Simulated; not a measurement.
## A series in volume per atom on SrHg3

Results calculated with an electronic-structure code, not measured. Plane-wave density functional theory, PAW datasets, Gaussian smearing 0.05 eV: one cell in which all forces lie under 0.002 eV/angstrom; stress (xx yy zz yz xz xy) and pressure positive in compression; site moments are of spin alone; formation energy from the elements run alike, uncorrected.

Cell of the first row (space group Pm-3m, No. 221):
```
CELL_PARAMETERS angstrom
4.66150 0.00000 0.00000
0.00000 4.66150 0.00000
0.00000 0.00000 4.66150
ATOMIC_POSITIONS crystal
Sr 0.00000 0.00000 0.00000
Hg 0.00000 0.50000 0.50000
Hg 0.50000 0.50000 0.00000
Hg 0.50000 0.00000 0.50000
```

Settings of every row: paw set soft_2; functional PBEsol; spin treatment none; moment partition spheres; spin axis none; wave cutoff 420 eV; k mesh 8x8x8; SCF start atoms; lower state search light; symmetry use detected.

Atom first moment, atom hubbard u: 0 on all atoms.

Limits: formation energy without spin-orbit coupling on heavy elements; the cell comes from a prototype or a list of computed structures and needn't be the stable phase.

| row | volume per atom (Å³) | energy above relaxed cell (meV per atom) | pressure (GPa) | formation energy (eV per atom) |
| --- | --- | --- | --- | --- |
| 1 | 25.323 | 5.52 | 1.765 | -0.4167 |
| 2 | 25.851 | ? | ? | ? |
| 3 | 25.97 | 0.78 | 0.630 | -0.4214 |
| 4 | 26.079 | 0.41 | 0.456 | -0.4218 |
| 5 | 26.379 | 0 | 0.004 | -0.4222 |
| 6 | 26.906 | 1.23 | -0.712 | -0.421 |
| 7 | 27.434 | 4.64 | -1.337 | -0.4175 |

Question: what energy above relaxed cell and pressure should row 2 give?

Worked fit of energy above relaxed cell. Take u = (V_r/V)^(2/3) − 1 with V_r = 26.229 Å³ an atom, which is twice the finite (Eulerian) strain; such expansions in the strain, on which the Birch-Murnaghan equation of state is built, carry the rest volume and the bulk modulus. The shown rows have u = 0.02371, 0.00664, 0.00383, -0.00379, -0.01685, -0.0295. Least squares give energy above relaxed cell = 0.102 + 52.99 × u + 7229 × u² + 7363 × u³ meV per atom; a parabola predicts inner rows, each left out in turn, worse (root mean square 0.043 against 0.01 meV per atom). The rows lie off it by 0.00, 0.01, 0.00, 0.00, 0.00, 0.00. Its lowest point lies at u = -0.0037, or V = 26.37 Å³ an atom, and the curvature there gives the bulk modulus at fixed shape and fractions, B = (4/9)(1 + u)² E″(u)/V = 38.3 GPa. The withheld row has u = 0.00972, so the fit gives 0.102 + 52.99 × (0.00972) + 7229 × (0.00972)² + 7363 × (0.00972)³ = 1.31 meV per atom.

The calculation gave 1.31 meV per atom. The fit meets it to the printed digit.

Worked fit of pressure. Take u = (V_r/V)^(2/3) − 1 with V_r = 26.229 Å³ an atom, which is twice the finite (Eulerian) strain; such expansions in the strain, on which the Birch-Murnaghan equation of state is built, carry the rest volume and the bulk modulus. The shown rows have u = 0.02371, 0.00664, 0.00383, -0.00379, -0.01685, -0.0295. Least squares give pressure = 0.2256 + 59.363 × u + 226.7 × u² + 337 × u³ GPa; a parabola predicts inner rows, each left out in turn, worse (root mean square 0.002 against 0.00034 GPa). All shown rows lie on it to the printed digit. The pressure vanishes at u = -0.0039, or V = 26.38 Å³ an atom, and there the bulk modulus at fixed shape and fractions is B = −V dP/dV = (2/3)(1 + u) dP/du = 38.3 GPa. The withheld row has u = 0.00972, so the fit gives 0.2256 + 59.363 × (0.00972) + 226.7 × (0.00972)² + 337 × (0.00972)³ = 0.824 GPa.

The calculation gave 0.825 GPa. The fit lies 0.001 GPa (0.032 % of the column's range) below it, one unit of the last digit.

The other values of row 2: formation energy -0.4209 eV per atom.

Cost: 7 timed runs behind this (PBEsol single point; inputs of 4 atoms) took 3.6 to 4.3 s of wall time each (median 3.7 s), on 4 threads (processor not recorded). The program was a development build.
